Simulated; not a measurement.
# LaS (rocksalt): exact exchange against the cheap answer

Aim: see how the gap and pressure of LaS (rocksalt) move with the amount and range of exact exchange, and what each run costs.

Method: DFT at several levels, plane waves, PAW.

1 further run of the same task is left out (it didn't finish).

## 1. Starting point

Symmetry: Fm-3m, No. 225, cubic system. The conventional cell has a = 5.842 Å, b = 5.842 Å, c = 5.842 Å, α = 90.00°, β = 90.00°, γ = 90.00°. La (site symmetry m-3m) is surrounded by 6 S at 2.92 Å. Around S (site symmetry m-3m) lie 6 La at 2.92 Å.

Structure file:

```cif
data_structure
_symmetry_space_group_name_H-M 'Fm-3m'
_symmetry_Int_Tables_number 225
_cell_length_a 5.8420
_cell_length_b 5.8420
_cell_length_c 5.8420
_cell_angle_alpha 90.000
_cell_angle_beta 90.000
_cell_angle_gamma 90.000
_cell_volume 199.38
loop_
_atom_site_label
_atom_site_type_symbol
_atom_site_symmetry_multiplicity
_atom_site_Wyckoff_symbol
_atom_site_fract_x
_atom_site_fract_y
_atom_site_fract_z
_atom_site_occupancy
La1 La 4 b 0.50000 0.00000 0.00000 1
S1 S 4 a 0.00000 0.00000 0.00000 1
```

At PBE, an earlier run found 1.78 GPa for this cell of 24.923 Å³/atom (8×8×8 mesh), a metal on this mesh.

The cell stays fixed from here on.

Levels to run, all on a 6×6×6 mesh: PBE; LC-ωPBE; PBE0 form (fraction 0.5); r²SCAN50. Hardware: 4 threads of Arm Neoverse V1, shared host.

## 2. PBE

input.yaml reads:

```yaml
crystal:
  lattice:
    - [0.0, 2.9210009391, 2.9210009391]
    - [2.9210009391, 0.0, 2.9210009391]
    - [2.9210009391, 2.9210009391, 0.0]
  atoms:
    - { symbol: La, position: [0.5, 0.5, 0.5] }
    - { symbol: S, position: [0.0, 0.0, 0.0] }
basis:
  ecutwfc: 420
  ecutrho_ratio: 4
kpoints:
  mp_grid: { grid: [6, 6, 6] }
hamiltonian:
  xc: pbe
scf:
  occupations: { method: gaussian, width: 0.05 }
output:
  forces: true
  stress: true
  eigenvalues: true
  populations: true
  hubbard: { sites: [{ species: La, l: f }] }
  write_density: true
  write_potential: true
  elf: true
  volumetric_format: npy
```

Started as:

```sh
$ dft run input.yaml --threads 4 --pin off --max-ram 6144MiB --backend cpu --events-out ev --progress --plain --runs-dir out
```

Standard output, cut to the lines that bear on the results:

```text
Warning: RAYON_NUM_THREADS=4 ignored (pool sized by the plan → 4); use --threads N
La: projections on atomic orbitals take those of the free atom [Kr 4d10] 4f0 5s2 5p6 5d1 6s2, of charge +0.00 (hamiltonian.pseudopotentials.projection_atoms); the dataset's partial waves leave at most 1.9e-5 of an orbital's norm unspanned inside its sphere
[...]
Pseudopotentials: kind: paw
Pseudopotential: La, paw, valence charge 11, recommended cutoff 420 eV (normal), La.paw
Pseudopotential: S, paw, valence charge 6, recommended cutoff 420 eV (normal), S.paw
Functional definition: PBE
[...]
Crystal: 2 atoms, lattice volume = 49.845 Å³
[...]
       -0.000000       1.652565       0.000000
       -0.000000      -0.000000       1.652565
  P = ⅓ Tr σ = 1.6526 GPa (16.526 kbar)
--- Band table (eV; the first three rows and the last of 16) ---
  k-point 0: bands = ["-21.2222", "-4.7319", "-4.7319", "-4.7319", "-2.1036", "8.5515", "8.5515", "8.5515", "12.0258", "12.0258", "12.0258", "12.9994", "12.9994"]
[...]
--- Löwdin populations: 2 sites ---
  site symbol       q [e]
     0     La     10.7853
     1      S      6.1575
  spilling = 0.003368 (of n_electrons = 17.000000)
--- Occupation matrices: 1 shell (Löwdin-built; ε = 2.00e-2, provisional) ---
  La0 f_4F: site group Oh (m-3m)
  La0 f_4F -      Tr n = 0.1295  λ = 0.011 0.011 0.011 0.016 0.027 0.027 0.027  [7× z3 0.14 (T1u 0.43) T1u(0.43)]
  Tr n, λ and their labels are of the run-group-symmetrised matrices; stabiliser: 96 of 96 elements of G0×{1,Θ} (closed), max defect 1.2e-16 at τ = 4.2e-3
```

Wall time 0.54 s (4 threads of Arm Neoverse V1, shared host); peak memory 0.33 GiB.

This gives: volume 24.923 Å³/atom, pressure 1.65 GPa, a metal on this mesh.

Axes a, b and c in the maps are those of this run's conventional cell (a, b, c = 5.842, 5.842, 5.842 Å).

Density in a lattice plane of the grid's cell (edges 5.84 and 5.84 Å, at 0.000 of the third edge), which holds La and S.

Ten even steps from '0' (-0.03 e/Å³) to '9' (1.66 e/Å³):
```
356531124899899842113565
665421112589998521112456
443211011346664311011234
221110000112221100001112
111100000111111100000111
221100001112221110000112
664311011234443211011346
998521112456665421112589
899842113565356531124899
889852123562026532125898
899842113565356531124899
998521112456665421112589
664311011234443211011346
221100001112221110000112
111100000111111100000111
221110000112221100001112
443211011346664311011234
665421112589998521112456
356531124899899842113565
026532125898889852123562
```
Columns run along the first of these edges and rows up along the second, over one cell in 24 and 20 even steps from the bottom left corner. Atoms in the plane (fractional): La at (0.00, 0.50), La at (0.50, 0.00), S at (0.00, 0.00), S at (0.50, 0.50).

ELF in the same plane.

Ten even steps from '0' (0.01) to '9' (0.84):
```
248995238973137983259984
899985126999899962158999
999874113689998631147899
766542100234443110124566
222111011122222111011122
443200124566766542101134
998631147899999874113689
899962158999899985126999
137983259984248995238973
015984269961016996248951
137983259984248995238973
899962158999899985126999
998631147899999874113689
443110124566766542100234
222111011122222111011122
766542101134443200124566
999874113689998631147899
899985126999899962158999
248995238973137983259984
016996248951015984269961
```
Columns run along the first of these edges and rows up along the second, over one cell in 24 and 20 even steps from the bottom left corner. Atoms in the plane (fractional): La at (0.00, 0.50), La at (0.50, 0.00), S at (0.00, 0.00), S at (0.50, 0.50).

Both are smooth fields of the valence electrons: close to the nuclei they are not physical.

The highest ELF values outside the cores: 0.86 in the shell around S, 0.8 Å from S.

[end of part 1 of 3]
